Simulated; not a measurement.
```yaml
crystal:
  lattice:
    - [4.0361679836, 0.0, 0.0]
    - [0.0, 4.0361679836, 0.0]
    - [0.0, 0.0, 4.0361679836]
  atoms:
    - { symbol: Ce, position: [0.0, 0.0, 0.0], spin: 1.0 }
    - { symbol: Rh, position: [0.0, 0.5, 0.5] }
    - { symbol: Rh, position: [0.5, 0.5, 0.0] }
    - { symbol: Rh, position: [0.5, 0.0, 0.5] }
basis:
  ecutwfc: 420
  ecutrho_ratio: 4
kpoints:
  mp_grid: { grid: [8, 8, 8] }
hamiltonian:
  xc: pbesol
scf:
  occupations: { method: gaussian, width: 0.05 }
output:
  forces: true
  stress: true
  eigenvalues: true
  populations: true
magnetization:
  spin_polarized: true
```

Q: What does this input ask for?

A: It asks for a single-point calculation of CeRh3 with PBEsol (scalar-relativistic), a cutoff of 420 eV (density cutoff 4 times that), a Γ-centred 8×8×8 mesh and Gaussian smearing of 0.05 eV, with collinear spin, starting moments 1.00, 0.00, 0.00, 0.00 μB on the atoms in order. Forces, stress and eigenvalues are wanted, and also Löwdin populations.

Q: How large is the problem?

A: 63 valence electrons, 1309 plane waves at Γ, 48 symmetry operations and 35 irreducible k-points; it took 13 SCF iterations in all.

Launched as:
```sh
dft run input.yaml --threads 4 --pin off --max-ram 4096MiB --backend cpu --events-out ev --progress --plain --runs-dir out
```

The start was a prototype's sites filled with these elements; the Crystallography Open Database holds the compound in this structure.

Time and hardware: the PBEsol single point behind this (4 atoms in its input) took 13 s of wall time on 4 threads (processor not recorded). The program was a development build.
